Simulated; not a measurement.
Trial structures of B: starts and ends

Method: DFT PBE, scalar-relativistic, plane waves, PAW. All cells share a 420 eV cutoff and Γ-centred k meshes spaced at most about 0.3 Å⁻¹ (about 0.25 or finer for metals, 2π included). No spin polarisation in the final relaxations.

Each guess was relaxed in cell and atoms at zero pressure, within the symmetry of its start. Temperature and zero-point effects are left out. Coordination counts all near atoms (those within 1.25 times the shortest such distance or 1.15 times the sum of covalent radii; a plus sign parts nearer from farther groups; a slash parts the counts of unlike sites).

| guess | made from | start group | V start (Å³/atom) | end group | V end (Å³/atom) | coordination at the end | gap on mesh (eV) | E over the lowest end (meV/atom) |
| --- | --- | --- | --- | --- | --- | --- | --- | --- |
| 1 | 5-connected net of one element | P4/mmm | 7.5 | ? | ? | ? | ? | ? |
| 2 | 4-connected net of one element | P6_222 | 6.3 | P6_222 | 7.1 | B 4 | 0 | 594 |
| 3 | 5-connected net of one element | Pmma | 7.4 | Pmma | 9.0 | B 3/5 | 0 | 152 |
| 4 | 4-connected net of one element | C2/c | 6.9 | P4_2/mmc | 8.1 | B 4/5 | 0 | 96 |
| 5 | 4-connected net of one element | P4_122 | 6.9 | P4_122 | 7.5 | B 6+2 | 0 | 71 |
| 6 | 4-connected net of one element | P6_122 | 7.0 | P6_122 | 6.9 | B 6 | 0 | 0 |

Guess 1 as it starts:

Space group P4/mmm (No. 123). a = 4.177 Å, b = 4.177 Å, c = 1.731 Å, α = 90.00°, β = 90.00°, γ = 90.00°
```csv
atom,site,symmetry,x,y,z
B,4n,m2m.,0.2070,0.5000,0.0000
```

Problem. Fill in the missing row: what does this guess relax into, and where does it rank?

Solution. It ends in space group P4/mmm (No. 123), with a = 4.200 Å, c = 1.918 Å, 8.5 Å³/atom and no gap. It lies 0.39 eV/atom over the lowest end, above guess 3 and below guess 2. Counting all near atoms, this end has B 5 and the lowest (guess 6) has B 6.

```cif
data_structure
_symmetry_space_group_name_H-M 'P4/mmm'
_symmetry_Int_Tables_number 123
_cell_length_a 4.2002
_cell_length_b 4.2002
_cell_length_c 1.9176
_cell_angle_alpha 90.000
_cell_angle_beta 90.000
_cell_angle_gamma 90.000
_cell_volume 33.83
loop_
_atom_site_label
_atom_site_type_symbol
_atom_site_symmetry_multiplicity
_atom_site_Wyckoff_symbol
_atom_site_fract_x
_atom_site_fract_y
_atom_site_fract_z
_atom_site_occupancy
B1 B 4 n 0.20320 0.50000 0.00000 1
```

Cells relaxed within their symmetry can be saddle points; a later kick test found a lower structure for B P6_222. The part of the Crystallography Open Database at hand lists B in space groups No. 58, 134, 166; no cell shown has one of them. Some structure types and database cells were kept out of the candidates from the start, so a known form may be missing.

Time and hardware: 6 of the runs behind this (PBE cell relaxation; inputs of 3 to 8 atoms) took 22 to 97 s of wall time each (median 52 s), on one thread of various AMD EPYC, Arm Neoverse and Intel Xeon processors. Launch command: `dft run input.yaml --threads 1 --pin off --max-ram 2560MiB --backend cpu --events-out ev --progress --plain --runs-dir out`. The hosts were shared, and the program was a development build.
